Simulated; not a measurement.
Prototype screening

Method: DFT PBEsol, scalar-relativistic, plane waves, PAW. All cells share a 420 eV cutoff and Γ-centred k meshes spaced at most 0.3 Å⁻¹ (0.19 for metals, 2π included).

Each formula was placed on the sites of the named type and relaxed at zero pressure without lowering the symmetry. No run is spin-polarised. The smearing is 0.1 eV for metals and 0.01 to 0.02 eV otherwise. Energies over the elements count from the elements' standard structures at the same level, with no empirical corrections.

For metals, differences of a few meV/atom aren't resolved.

```csv
formula,started on type,final group,a or a / b (Å),c (Å),V (Å³/atom),E over elements (eV/atom),gap on mesh (eV)
As,diamond,Fd-3m,6.01,6.01,27.2,?,0.00
As,hcp,P6_3/mmc,2.96,4.86,18.4,0.44,0.00
As,alpha-boron,R-3m,8.17,14.06,22.6,0.33,0.00
As,beta-tin,I4_1/amd,5.29,2.77,19.4,0.19,0.00
As,alpha-mercury,Pm-3m,2.69,2.69,19.4,0.07,0.00
As,lonsdaleite,P6_3/mmc,4.55,5.64,25.3,0.20,0.00
As,simple hexagonal,P6/mmm,2.86,2.70,19.2,0.23,0.00
As,dhcp,P6_3/mmc,2.94,9.80,18.4,?,0.00
```

(1) E over elements (eV/atom) of As on the diamond type?

(2) E over elements (eV/atom) of As on the dhcp type?

## Answers

(1) 0.39

(2) 0.45

Cost: 9 timed runs behind this took 6.3 s to 5.6 min of wall time each (median 70 s), on 1 to 4 threads (processor not recorded). The program was a development build.
